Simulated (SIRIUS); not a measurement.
Runs of SIRIUS 7.10.0 on TiAs. The structure is cubic, space group Pm-3m (No. 221). The conventional cell has a = 3.195 Å, b = 3.195 Å, c = 3.195 Å, α = 90.00°, β = 90.00°, γ = 90.00°. Ti (site symmetry m-3m) has 8 As at 2.77 Å as nearest neighbours. Around As (site symmetry m-3m) lie 8 Ti at 2.77 Å. The cell was built by a generator and needn't be a form met in nature.

| potentials or basis | cutoff (eV) | radial cutoff for the potentials' integrals | pseudo rcut | gap on the mesh (eV) | pressure (GPa) |
| --- | --- | --- | --- | --- | --- |
| PseudoDojo 0.5 PBE standard (scalar relativistic) | 1152 | 6.5 bohr | 6.5 bohr | none | -0.1 |
| JTH 2.0 PBE (PAW) | 557 | - | - | none | 0.1 |
| SPMS 1.0 PBE (norm-conserving) | 1152 | 6.5 bohr | 6.5 bohr | none | (a) |
| SSSP 1.3.0 PBE efficiency | 828 | - | - | none | 0.3 |
| PseudoDojo 0.4 PBE stringent (scalar relativistic) | 1416 | 6.5 bohr | 6.5 bohr | none | -0.1 |

Alike in all rows: task single point; level PBE; no spin polarisation; cell as given; k mesh 8 × 8 × 8; smearing fermi-dirac 0.05 eV.

Task: Estimate the missing entries.

Result: (a) 0.0.

A k mesh can miss the band edges, and the runs leave out spin-orbit coupling on As.

A gap of «none» marks a metal or a gap under the smearing width.

Not every run made on this cell is shown here.

Time and hardware: 5 timed runs behind this (PBE single point; inputs of 2 atoms) needed 19 to 72 s of wall time each (median 41 s), on one thread of Arm Neoverse V2. The hosts were shared with other jobs, which can slow a run.
